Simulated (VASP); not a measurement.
# NiO: exchange constants from collinear orders

NiO, Fm-3m (no. 225), 16 atoms in the cell. LDA, DFT+U, collinear orders mapped on a Heisenberg model; PAW potentials Ni, O (LDA set).

Supercell matrix: 2, 0, 0, 0, 2, 0, 0, 0, 2; U: 4 eV on Ni d; LDAUTYPE: 2.

## Input

INCAR.step1:
```
SYSTEM = NiO
PREC = Accurate
ENCUT = 450
EDIFF = 1E-6
NELM = 200
ALGO = Normal
ISMEAR = 0
SIGMA = 0.05
LREAL = .FALSE.
LASPH = .TRUE.
LMAXMIX = 4
LORBIT = 11
LWAVE = .FALSE.
LCHARG = .FALSE.
GGA = CA
VOSKOWN = 1
ISPIN = 2
AMIX = 0.2
BMIX = 1E-4
AMIX_MAG = 0.8
BMIX_MAG = 1E-4
LDAU = .TRUE.
LDAUTYPE = 2
LDAUL = 2 -1
LDAUU = 4 0
LDAUJ = 0 0
LDAUPRINT = 1
MAGMOM = 2 2 2 2 2 2 2 2 0 0 0 0 0 0 0 0
```

INCAR.step2, as INCAR.step1 but for:
```
- MAGMOM = 2 2 2 2 2 2 2 2 0 0 0 0 0 0 0 0
+ MAGMOM = 2 2 2 2 -2 -2 -2 -2 0 0 0 0 0 0 0 0
```

INCAR.step3 to INCAR.step5 change the same tag again: MAGMOM = 2 2 -2 -2 -2 -2 2 2 0 0 0 0 0 0 0 0, 2 2 2 -2 -2 2 -2 -2 0 0 0 0 0 0 0 0, 2 2 2 2 2 -2 -2 -2 0 0 0 0 0 0 0 0.

KPOINTS:
```
k-points
0
Gamma
  4 4 4
```

POSCAR:
```
NiO
1.0
    0.0000000000      4.1718032828      4.1718032828
    4.1718032828      0.0000000000      4.1718032828
    4.1718032828      4.1718032828      0.0000000000
Ni O
8 8
Direct
    0.0000000000      0.0000000000      0.0000000000
    0.0000000000      0.0000000000      0.5000000000
    0.0000000000      0.5000000000      0.0000000000
    0.0000000000      0.5000000000      0.5000000000
    0.5000000000      0.0000000000      0.0000000000
    0.5000000000      0.0000000000      0.5000000000
    0.5000000000      0.5000000000      0.0000000000
    0.5000000000      0.5000000000      0.5000000000
    0.2500000000      0.2500000000      0.2500000000
    0.2500000000      0.2500000000      0.7500000000
    0.2500000000      0.7500000000      0.2500000000
    0.2500000000      0.7500000000      0.7500000000
    0.7500000000      0.2500000000      0.2500000000
    0.7500000000      0.2500000000      0.7500000000
    0.7500000000      0.7500000000      0.2500000000
    0.7500000000      0.7500000000      0.7500000000
```

Commands (each step's output is kept before the next begins):
```
cat potpaw_LDA.64/Ni/POTCAR potpaw_LDA.64/O/POTCAR > POTCAR
cp INCAR.step1 INCAR
mpirun -np 8 vasp_std > vasp.out
rm WAVECAR CHG
cp INCAR.step2 INCAR
mpirun -np 8 vasp_std > vasp.out
rm WAVECAR CHG
cp INCAR.step3 INCAR
mpirun -np 8 vasp_std > vasp.out
rm WAVECAR CHG
cp INCAR.step4 INCAR
mpirun -np 8 vasp_std > vasp.out
rm WAVECAR CHG
cp INCAR.step5 INCAR
mpirun -np 8 vasp_std > vasp.out
```

## Result

- Lowest order (signs of the moments, atom by atom): ++++----
- Mean-field ordering temperature (K): 711

Magnetic orders; + and - are the signs of the moments in the order of the atoms:

| Order of the moments | Energy (meV per magnetic atom) | Moment (muB) | Gap (eV) | Order kept, with moments over 0.3 muB |
|---|---|---|---|---|
| parallel | 0.0 | 1.70 | 0.72 | yes |
| ++++---- | -164.6 | 1.57 | 2.25 | yes |
| ++----++ | 25.1 | 1.73 | 0.75 | yes |
| +++--+-- | -70.8 | 1.65 | 1.08 | yes |
| +++++--- | -119.5 | 1.61 | 1.13 | yes |

Exchange constants fitted:

| Shell | Distance (Å) | Neighbours | J (meV) |
|---|---|---|---|
| 1 | 2.95 | 12 | 3.10 |
| 2 | 4.17 | 6 | -30.62 |

DFT+U with 4 eV on Ni d.

Energies follow E = E0 - sum over pairs, each counted once, of J e_i.e_j with unit vectors, so a positive J favours parallel moments.

Limits: Mean-field theory gives too high a temperature for these constants; only collinear orders were run; these are results with U (4 eV on Ni d).

VASP 6.6.1 took 522 s on 8 cores (Intel Xeon Platinum 8488C (Sapphire Rapids)), a shared host.
